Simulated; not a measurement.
What moves the pressure of GdBi?

```yaml
crystal:
  lattice:
    - [0.00000, 3.20359, 3.20359]
    - [3.20359, 0.00000, 3.20359]
    - [3.20359, 3.20359, 0.00000]
  atoms:
    - { symbol: Gd, position: [0.00000, 0.00000, 0.00000] }
    - { symbol: Bi, position: [0.50000, 0.50000, 0.50000] }
```

Atoms are numbered in the order listed.

The conventional cell has a = 6.407 Å, b = 6.407 Å, c = 6.407 Å, α = 90.00°, β = 90.00°, γ = 90.00°. Around Gd (atom 1) lie 6 Bi at 3.20 Å. Bi (atom 2) has 6 Gd at 3.20 Å as nearest neighbours.

The cell was built from the rocksalt type and relaxed in the same program, and has space group Fm-3m; it needn't be a known or the stable phase.

Semilocal functionals without a Hubbard term describe localised f shells poorly; where the shell is localised, the real material differs.

The magnetic state is the one reached from the start moments; no search over orders was made, so it needn't be the ground state.

Level of theory: DFT, PBE, all-electron LAPW, scalar-relativistic.

Settings: a Γ-centred 11×11×11 k mesh, Fermi–Dirac smearing of 0.05 eV, basis error target 0.25 meV/atom, spin-polarised from start moments Gd1 7 μB.

Spin–orbit coupling is off unless a change turns it on.

In this reference run the pressure is 0.0 GPa (positive in compression). Each change below is made alone, on the same k mesh, with fractional coordinates held unless an atom is moved; x, y and z are the Cartesian axes.

Task: One change shifts the pressure by +6.1 GPa. Which?
A. no spin polarisation
B. functional pbesol
C. spin-orbit coupling on
D. no relativity
E. volume scaled by 0.975
F. functional r2scan

Result: D. The others give: functional r2scan, -0.7 GPa; functional pbesol, -2.6 GPa; no spin polarisation, +0.6 GPa; spin-orbit coupling on, -0.2 GPa; volume scaled by 0.975, +1.3 GPa.

Time and hardware: 7 timed runs behind this (inputs of 2 atoms) took 54 s to 12 min of wall time each (median 82 s), on one thread of Intel Xeon Platinum 8488C (Sapphire Rapids), where recorded. Launch command: `dft run input.yaml --threads 1 --pin off --max-ram 3072MiB --backend cpu --events-out ev --progress --plain --runs-dir out`. Some hosts were shared with other jobs. The program was a development build.
